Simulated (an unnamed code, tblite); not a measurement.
ZrSeS: GFN2-xTB, run from Python

These are simulated results from tblite 0.8.0, not measurements. The cell was built from a prototype and was relaxed with r2SCAN in plane waves (unnamed code). It may be hypothetical. It is a single sheet, repeated along a and b, with vacuum along c. All runs are without spin polarisation.

In-plane lattice: a = 3.751 Å, b = 3.751 Å, γ = 120.0°; thickness between the outer nuclei 2.99 Å. Zr has 3 S at 2.57 Å and 3 Se at 2.70 Å; S has 3 Zr at 2.57 Å; Se has 3 Zr at 2.70 Å.

tblite solves periodic systems at the zone centre alone, so the script builds a cluster of 3×3×1 conventional cells (27 atoms), which folds in a coarse mesh of k points.

The script, run.py:

```python
import json
from ase import Atoms
from ase.build import make_supercell
from ase.units import Bohr, GPa, Hartree
from tblite.interface import Calculator

atoms = Atoms(['Zr', 'S', 'Se'],
              cell=[[3.75082184, 0.0, 0.0], [-1.87541092, 3.248307, 0.0], [0.0, 0.0, 30.6254934]],
              scaled_positions=[[0.0, 0.0, 0.296428061], [0.333333333, 0.666666667, 0.341448799], [0.666666667, 0.333333333, 0.24374159]],
              pbc=True)
cluster = make_supercell(atoms, [[3, 0, 0], [0, 3, 0], [0, 0, 1]])
calc = Calculator('GFN2-xTB', cluster.numbers, cluster.positions / Bohr, lattice=cluster.cell[:] / Bohr, periodic=cluster.pbc)
calc.set('temperature', 0.02 / Hartree)
calc.set('max-iter', 150)
res = calc.singlepoint()
levels = res.get('orbital-energies') * Hartree
nv = round(res.get('orbital-occupations').sum() / 2)
cells = len(cluster) // len(atoms)
out = {'energy_per_cell': res.get('energy') * Hartree / cells, 'homo': levels[nv - 1], 'lumo': levels[nv],
       'stress': (-res.get('virial') * Hartree / cluster.get_volume() / GPa).tolist(), 'charges': res.get('charges')[:len(atoms)].tolist(), 'electrons': 2 * nv / cells}
json.dump(out, open('results.json', 'w'))
for key, value in out.items():
    print(key, value)
```

Command: `python run.py`.

The log:

```
------------------------------------------------------------
  cycle        total energy    energy error   density error
------------------------------------------------------------
      1     -71.18040675478  -7.1407675E+01   7.9500655E-01
      2     -73.06349482837  -1.8830881E+00   5.2694215E-01
      3     -72.83973936800   2.2375546E-01   2.6701708E-01
      4     -71.44159706958   1.3981423E+00   2.3287367E-01
      5     -73.07992532035  -1.6383283E+00   9.7552358E-02
      6     -73.11946284811  -3.9537528E-02   4.8680776E-02
      7     -73.13232739035  -1.2864542E-02   3.6623525E-02
      8     -73.13994291561  -7.6155253E-03   8.6753855E-03
      9     -73.14006850403  -1.2558842E-04   3.4340734E-03
     10     -73.14013883791  -7.0333880E-05   8.9529552E-04
     11     -73.14014380721  -4.9693030E-06   1.1148454E-04
     12     -73.14014229073   1.5164825E-06   4.9305778E-04
     13     -73.14014385624  -1.5655136E-06   6.5700479E-05
     14     -73.14014388685  -3.0609627E-08   7.2540329E-05
     15     -73.14014391941  -3.2556727E-08   4.9956225E-06
------------------------------------------------------------

energy_per_cell -221.13829889653695
homo -13.047178907087298
lumo -12.25315597203486
stress [[1.684936590855771, -5.122141107823149e-06, -1.0045291704580684e-07], [-5.122141107752067e-06, 1.6849316949923923, -1.5669356361319136e-07], [-1.0045291703987025e-07, -1.566935636149447e-07, -0.447089921876963]]
charges [0.9761037933499512, -0.5434055070755964, -0.4327099114715317]
electrons 16.0
```

The cycle table is in hartree for the whole cluster, and the lines after it are in eV (the energy for one cell). The printed stress is in GPa and positive in compression, and the pressure is its mean diagonal, here averaged over the vacuum too.

GFN2-xTB gives a gap of 0.79 eV. On the same cell, plane-wave PBE (unnamed code, 12×12×1 k points and the special points) gives a gap of 0.82 eV and r2SCAN a gap of 1.13 eV; on shared hosts these took about 21 and 55 core-seconds on the 3-atom cell. Semilocal gaps usually lie below measured ones. xTB was fitted to molecules, so gaps, charges and pressures of solids can be far off, and the gap also depends on the size of the cluster.

xTB was fitted mostly to molecules, and a small cluster samples few k points, so gaps, pressures and kinks along a curve can be far from a solid's.

Spin-orbit coupling is left out.
